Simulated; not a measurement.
Thermal properties of SiO2 from its phonons

Computed with DFT PBE+D3(BJ), scalar-relativistic, plane waves, PAW. Cutoff 420 eV, 12×12×6 k-points (Γ-centred), fixed occupations. No spin polarisation. Phonons by linear response, acoustic sum rule imposed.

Equilibrium structure at this level:
```cif
data_structure
_symmetry_space_group_name_H-M 'P-3m1'
_symmetry_Int_Tables_number 164
_cell_length_a 2.6865
_cell_length_b 2.6865
_cell_length_c 4.6012
_cell_angle_alpha 90.000
_cell_angle_beta 90.000
_cell_angle_gamma 120.000
_cell_volume 28.76
loop_
_atom_site_label
_atom_site_type_symbol
_atom_site_symmetry_multiplicity
_atom_site_Wyckoff_symbol
_atom_site_fract_x
_atom_site_fract_y
_atom_site_fract_z
_atom_site_occupancy
Si1 Si 1 a 0.00000 0.00000 0.00000 1
O1 O 2 d 0.33333 0.66667 0.19900 1
```

The structure comes from a generated guess, relaxed at this level; another structure or a mixture of phases may lie lower. The q mesh is coarse, so values between its points are rough.

Force constants from linear response on a 3×3×2 q mesh, interpolated to a fine mesh.

Phonon density of states, in bins of 20 cm⁻¹:
| bin centre (cm⁻¹) | share of modes (%) |
| --- | --- |
| -10 | 0.0 |
| 10 | 0.0 |
| 30 | 0.1 |
| 50 | 0.3 |
| 70 | 0.6 |
| 90 | 0.7 |
| 110 | 0.7 |
| 130 | 0.7 |
| 150 | 0.8 |
| 170 | 0.9 |
| 190 | 1.0 |
| 210 | 1.2 |
| 230 | 1.3 |
| 250 | 1.6 |
| 270 | 2.3 |
| 290 | 3.5 |
| 310 | 0.8 |
| 330 | 0.9 |
| 350 | 1.0 |
| 370 | 1.2 |
| 390 | 1.5 |
| 410 | 1.3 |
| 430 | 1.4 |
| 450 | 4.2 |
| 470 | 6.1 |
| 490 | 3.6 |
| 510 | 3.9 |
| 530 | 4.7 |
| 550 | 2.5 |
| 570 | 3.7 |
| 590 | 3.4 |
| 610 | 4.0 |
| 630 | 2.1 |
| 650 | 2.8 |
| 670 | 4.5 |
| 690 | 3.6 |
| 710 | 5.3 |
| 730 | 8.2 |
| 750 | 1.9 |
| 770 | 1.3 |
| 790 | 1.2 |
| 810 | 1.1 |
| 830 | 2.0 |
| 850 | 2.2 |
| 870 | 1.4 |
| 890 | 1.0 |
| 910 | 0.8 |
| 930 | 0.4 |
| 950 | 0.0 |

(1) What is the zero-point energy per atom?

(2) How large are the vibrational entropy and heat capacity at 300 K?

(3) Tabulate them against temperature.

Results:

(1) 102.0 meV.

(2) S = 1.17 k_B and C_V = 1.74 k_B per atom, 58 % of the Dulong–Petit value.

(3)
```
T (K)  F_vib (meV/atom)  S (k_B/atom)  C_V (k_B/atom)
  100             101.5          0.16            0.31
  200              98.4          0.60            1.08
  300              90.8          1.17            1.74
  400              78.3          1.73            2.16
  500              61.1          2.24            2.41
  600              39.7          2.70            2.57
  700              14.7          3.10            2.67
  800             -13.6          3.47            2.74
  900             -44.9          3.79            2.79
 1000             -78.9          4.09            2.83
```

Time and hardware: the PBE+D3(BJ) phonon run behind this took 10 min on one thread of Intel Xeon 6975P-C (Granite Rapids), with a peak memory of 1 GiB. Command: `dft run input.yaml --threads 1 --pin off --max-ram 2560MiB --backend cpu --events-out ev --progress --plain --runs-dir out`. The host was shared, so the time is rough. The program was a development build.
